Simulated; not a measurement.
Relaxing SrScW

Computed with DFT PBE, scalar-relativistic, plane waves, PAW. Cutoff 420 eV, Γ-centred k mesh, Gaussian smearing, no spin polarisation in the final step.

The start puts SrScW on the sites of a reported EuBrO cell (P4/nmm, No. 129), with Sr in place of Eu, Sc in place of Br, W in place of O, at a guessed volume.

```xyz
6
Lattice="3.9769 0.0000 0.0000 0.0000 3.9769 0.0000 0.0000 0.0000 8.1230" Properties=species:S:1:pos:R:3 pbc="T T T"
Sr    0.0000    1.9884    1.1778
Sr    1.9884    0.0000    6.9452
Sc    0.0000    1.9884    5.3612
Sc    1.9884    0.0000    2.7618
W     0.0000    0.0000    0.0000
W     1.9884    1.9884    0.0000
```

Cell and atoms relax at zero pressure; the relaxation can't lower the symmetry of the start. After a coarse first stage the cell is made exact in the group found at 0.06 Å.

The zero of energy is the elements' standard structures at the same level; no fitted shifts are applied.

Question: Describe the relaxed structure.

Answer: It keeps P4/nmm (No. 129), but not the shape of the type it started on. Conventional cell: a = 3.731 Å, c = 13.999 Å. Sr is coordinated by 4 Sr at 3.73 Å, 4 Sc at 4.02 Å and 4 Sr at 4.39 Å; Sc has 4 W at 2.90 Å; around W lie 4 W at 2.64 Å and 4 Sc at 2.90 Å.

```xyz
6
Lattice="3.7311 0.0000 0.0000 0.0000 3.7311 0.0000 0.0000 0.0000 13.9985" Properties=species:S:1:pos:R:3 pbc="T T T"
Sr    0.0000    1.8656    5.2463
Sr    1.8656    0.0000    8.7523
Sc    0.0000    1.8656   11.7847
Sc    1.8656    0.0000    2.2139
W     0.0000    0.0000    0.0000
W     1.8656    1.8656    0.0000
```

Question: What are its volume, energy, density and gap?

Answer: The volume per atom is 32.48 Å³. The density is 5.39 g/cm³. The energy over the elements is 0.56 eV/atom. The gap on the 10×10×4 mesh is 0 eV (a metal).

The final run used a 10×10×4 mesh on its 6-atom cell and 0.10 eV smearing. For metals, differences of a few meV/atom aren't resolved. Spin–orbit coupling is left out. Symmetry constrained the relaxation, so the result can be a saddle point. The steps took roughly 2.1 core-minutes in all.